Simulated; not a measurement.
All numbers below come from DFT PBE, scalar-relativistic, plane waves, PAW. All cells share a 420 eV cutoff and Γ-centred k meshes spaced at most about 0.3 Å⁻¹ (about 0.25 or finer for metals, 2π included). No spin polarisation.

Temperature and zero-point effects are left out.

Two forms of TaH2Br3 were relaxed alike.

1. Space group P3m1 (No. 156), trigonal, a = 3.390 Å, c = 13.022 Å. Ta has 3 H at 1.99 Å, 1 Br at 2.43 Å and 3 Br at 2.73 Å; around H on its first site lie 3 Ta at 1.99 Å, 3 Br at 2.83 Å and 3 Br at 3.01 Å; H on its second site is surrounded by 3 Br at 1.96 Å; Br on its first site has 3 Ta at 2.73 Å, 3 H at 3.01 Å and 6 Br at 3.39 Å; around Br on its second site lie 3 H at 1.96 Å; 1 more site not described.

2. Space group P3m1 (No. 156), trigonal, a = 3.368 Å, c = 13.160 Å. Ta has 3 H at 2.03 Å, 1 Br at 2.43 Å and 3 Br at 2.74 Å; around H on its first site lie 3 Br at 1.94 Å; around H on its second site lie 3 Ta at 2.03 Å, 1 Br at 2.52 Å and 3 Br at 2.69 Å; around Br on its first site lie 1 H at 2.52 Å and 3 Ta at 2.74 Å; Br on its second site has 3 H at 1.94 Å; 1 more site not described.

**Question.** Which form is favoured at zero pressure, and by what margin per atom?

**Answer.** They are level within the accuracy (5 meV/atom apart, with cell 1 the lower in these runs). Cell 1 has space group P3m1 (No. 156), 21.6 Å³/atom and a gap of 0.03 eV on its mesh; cell 2 has space group P3m1 (No. 156), 21.5 Å³/atom and a gap of 0.29 eV. Both come from invented guesses.

The k mesh leaves some 4 meV/atom of noise in the energy of each metallic cell. Weakly bound directions are ill-defined at this level, which has no dispersion term (P3m1 at 21.6 Å³/atom, P3m1 at 21.5 Å³/atom), and this can change margins and order among such cells. These runs have no spin–orbit coupling, which can matter for Ta. Kohn–Sham gaps at this level usually fall short of measured ones. With hydrogen, zero-point motion can shift such differences by 10 meV/atom or more. Cells relaxed within their symmetry can be saddle points.
